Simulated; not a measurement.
TaH: from a trial structure to a relaxed crystal

These are results of DFT PBE, scalar-relativistic, plane waves, PAW, not measurements.

The start puts TaH on the litharge structure type (P4/nmm, No. 129), with Ta in place of Pb, H in place of O, at a guessed volume.

Input of the last, converged step (default PAW datasets):

```yaml
crystal:
  lattice:
    - [3.3567057991, 0.0, 0.0]
    - [0.0, 3.3567057991, 0.0]
    - [0.0, 0.0, 3.7014433917]
  atoms:
    - { symbol: Ta, position: [0.0, 0.5, 0.2655019754] }
    - { symbol: Ta, position: [0.5, 0.0, 0.7344980246] }
    - { symbol: H, position: [0.0, 0.0, 0.0] }
    - { symbol: H, position: [0.5, 0.5, 0.0] }
basis:
  ecutwfc: 420
kpoints:
  mp_grid: { grid: [14, 14, 12] }
hamiltonian:
  xc: pbe
scf:
  occupations: { method: gaussian, width: 0.1 }
output:
  forces: true
  stress: true
  eigenvalues: true
  write_density: true
  write_potential: true
  elf: true
  volumetric_format: npy
relax:
  adjacent_minimum: "off"
  f_tol: 0.01
  max_steps: 80
  cell: { stress_tol: 0.05 }
```

Launched as:

```bash
dft run input.yaml --threads 1 --pin off --max-ram 2560MiB --backend cpu --events-out ev --progress --plain --runs-dir out
```

Time: 2.9 min on 1 thread of Intel(R) Xeon(R) Platinum 8259CL CPU @ 2.50GHz (Skylake/Cascade Lake) (shared host), peak memory 0.52 GiB.

The program printed at the end:

```
SCF converged after 3 iterations
Free energy (F): -19896.858388 eV
Harris-Foulkes:  -19896.858388 eV  (|F-HF|=2.18e-11)
Internal energy: -19896.855040 eV  (E = F + TS)
E sigma→0 (E₀):  -19896.856714 eV
Entropy (-TS):   -0.003348 eV (-0.837 meV/atom)
Fermi energy:    17.402052 eV
--- Per-component energies (eV) ---
  E_band       = -247.220803
  E_kinetic    = 761.568638
  E_local      = -1200.391468  (includes V_loc(G=0)·N_el)
  E_nonlocal   = 31.417092
  E_hartree    = 410.634079
  E_xc         = -456.331140
  E_vxc        = -433.316018  (∫ρ·V_xc dr)
  E_paw        = -16794.477245  (= ΣΔE_a)
  E_vpaw       = -227.764768  (= ΣTr[D̂ρ^β])
  E_aug_tail   = -0.002454  (compensation charges beyond the density's cutoff)
  E_ewald      = -2649.272543
  E_smearing   = -0.003348  (= −TS)
  E_closure    = 0.000000  (closes the sum)
  Σ components = -19896.858388   (vs F -19896.858388, Δ=0.00e0)
--- Forces (eV/Å), atoms counted from 1 ---
  atom   1  Ta     0.00000000     0.00000000     0.00021082
  atom   2  Ta     0.00000000     0.00000000    -0.00021082
  atom   3  H      0.00000000     0.00000000     0.00000000
  atom   4  H      0.00000000     0.00000000     0.00000000
  max |Σ_I F_I| component: 4.61e-19 eV/Å
--- Stress (GPa, compression-positive) ---
       -0.003819       0.000000       0.000000
        0.000000      -0.003819       0.000000
        0.000000       0.000000      -0.004086
  P = ⅓ Tr σ = -0.0039 GPa (-0.039 kbar)
--- Relaxed structure (6 steps of the walk, 5 accepted, 2 SCFs on fresh bases) ---
  F+E_penalty+E_count = -19896.85838798 eV   max|allowed force component| = 2.108e-4 eV/Å   (the final SCF, on the basis selected at the relaxed cell)
  cell:  # Å, volume = 41.5336 Å³
    - [3.387862, 0.000000, 0.000000]
    - [0.000000, 3.387862, 0.000000]
    - [0.000000, 0.000000, 3.618659]
  atoms:
    - { symbol: Ta, position: [0.000000, 0.5, 0.264401] }
    - { symbol: Ta, position: [0.5, 0.000000, 0.735599] }
    - { symbol: H, position: [0.000000, 0.000000, 0.000000] }
    - { symbol: H, position: [0.5, 0.5, 0.000000] }
```

Total energies depend on the potentials used, so only differences within one code and one set of settings carry meaning.

The result has space group P4/nmm (No. 129). Ta is coordinated by 4 H at 1.95 Å; around H lie 4 Ta at 1.95 Å and 4 H at 2.40 Å.

Against the elements it lies at -0.15 eV/atom. Formation energies are uncorrected and refer to the elements' standard structures at the same level (H₂ as a molecule).

The k mesh leaves about 4 meV/atom of noise in metals. Spin–orbit coupling is left out.

A later test with randomly moved atoms came back to it.